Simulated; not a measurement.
The elements of this relaxed trial crystal are hidden behind letters.

```
lattice vectors (Å)
   4.5004    0.0000    0.0000
   0.0000    7.9871    0.0000
   0.0000    0.0000    7.6947
fractional positions
X 0.5000 0.0000 0.8343
Z 0.0000 0.0000 0.3280
Z 0.0000 0.5000 0.6642
Z 0.5000 0.5000 0.1671
Q 0.0000 0.2509 0.0063
Q 0.5000 0.2533 0.4968
Q 0.0000 0.7491 0.0063
Q 0.5000 0.7467 0.4968
```

The calculation used DFT PBE, scalar-relativistic, plane waves, PAW. The final run on the 8-atom cell used 420 eV, a Γ-centred 6×4×4 mesh, 0.02 eV smearing and no spin polarisation.

* Space group: Pmm2 (No. 25)
* Conventional cell: a = 4.500 Å, b = 7.987 Å, c = 7.695 Å
* Volume per atom: 34.57 Å³
* Density: 3.43 g/cm³
* Energy over the elements: −1.103 eV/atom
* Gap on the 6×4×4 mesh of the 8-atom cell: 1.79 eV

Energies are uncorrected and count from the elements' standard states at the same level.

Task: X is an s-block element of period 5, Z is a p-block element of period 5 and Q is a p-block element of period 3. Which elements are they?

Result: X = Rb, Z = In, Q = Cl, so the formula is RbIn3Cl4. Density times volume gives a mean mass of 3.43 × 34.57/1.6605 = 71.4 u per atom, and this set has 71.5 u. Rb has 6 Cl at 3.29 Å; In on its first site has 6 Cl at 3.19–3.29 Å; Cl on its first site has 4 In at 3.19–3.30 Å and 2 Rb at 3.29 Å; 3 more sites not described. Other sets within the hints have nearly the same mass, so mass alone doesn't settle it; this one was computed.

Kohn–Sham gaps at this level usually fall short of measured ones. A structure relaxed within its symmetry needn't be a true minimum. Another cell of the same search, in I4/mmm, lies 26 meV/atom lower, so this cell isn't the stable form at this level.

Run times: 3 of the runs behind this (PBE cell relaxation; inputs of 8 atoms) took 56 s to 3.6 min of wall time each, on one thread of Arm Neoverse V1. Launch command: `dft run input.yaml --threads 1 --pin off --max-ram 2560MiB --backend cpu --events-out ev --progress --plain --runs-dir out`. The hosts were shared, so the times are rough. The program was a development build.
